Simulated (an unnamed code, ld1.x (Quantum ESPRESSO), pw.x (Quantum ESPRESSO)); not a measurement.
**From atom to crystal: RRKJ potential for Fe**

Fe, norm-conserving RRKJ (Kleinman–Bylander form), made with ld1.x (Quantum ESPRESSO) 7.5 (LDA (PW92), scalar-relativistic). Core [Ar], reference 3d6 4s2 4p0. Waves: 4p (bound, empty): rc 2.20 bohr; 3d (bound): rc 1.30 bohr; 4s (bound): rc 1.75 bohr. Local part: the s channel. Core correction: Bessel-smoothed model core inside 0.65 bohr.

Atomic tests: cutoffs needed: 100 Ry and 140 Ry (the cutoffs (Ry, on a coarse ladder) from which the occupation-weighted sum of valence levels, in a spherical-Bessel basis at the reference potential, stays within 10 and 1 mRy of its value at 400 Ry); ghost test: no extra level below or beside the all-electron valence levels (p, d, s, f tested) (spherical-Bessel basis up to 400 Ry, 20 bohr box); configuration tests: 1 of 9 tests not solved or not reliable.

Crystal test: sc Fe in pw.x 7.5, no spin, 15³ k-points, Fermi–Dirac smearing 0.01 Ry, cutoffs 170/680 Ry. The reference is all-electron LAPW (unnamed code) with the same functional, mesh and smearing; V0 and B0 come from Birch–Murnaghan fits to the pressures at five volumes. Errors are pseudo minus all-electron; Δ is the rms difference of the E(V) curves that follow from these fits, minima aligned, over ±6 % about the mean V0. Mesh and smearing are coarse, so the numbers serve the comparison and aren't converged zero-temperature values; the lattice is a test structure that the element need not adopt. Spin polarisation and strong correlation are left out, which matters for this element.

All-electron: a0 = 2.215 Å (V0 = 10.86 Å³/atom), B0 = 249.1 GPa.

Task: How far does the potential miss the all-electron equation of state?

Result: mean pressure error (GPa): +17.83. The pressure does not cross zero within the volumes sampled, so no fit is given. The largest radius (2.20 bohr) exceeds half the bond length (2.09 bohr), so the spheres overlap, which is one possible source of error among others. This is a poor potential for the solid. Atomic configuration tests: 1 of 9 tests not solved or not reliable.

```csv
V (Å³/atom),P all-electron (GPa),P pseudo (GPa)
10.308,14.64,35.89
10.580,6.95,26.30
10.851,0.24,17.89
11.122,-5.61,10.51
11.394,-10.70,4.04
```

Task: At the middle volume, how do free energy and pressure move when the wave cutoff is lowered (ecutrho kept at four times it)?

Result:

| cutoff (Ry) | shift of F (meV/atom) | shift of P (GPa) |
| --- | --- | --- |
| 76 | +3532.5 | -337.89 |
| 102 | +55.1 | -7.72 |
| 136 | +13.1 | -1.50 |

The run at the middle volume (120 k-points, 7 iterations) took about 25 s on one core of a shared host (Neoverse-V2, 32 threads, 247 GiB, load 12).
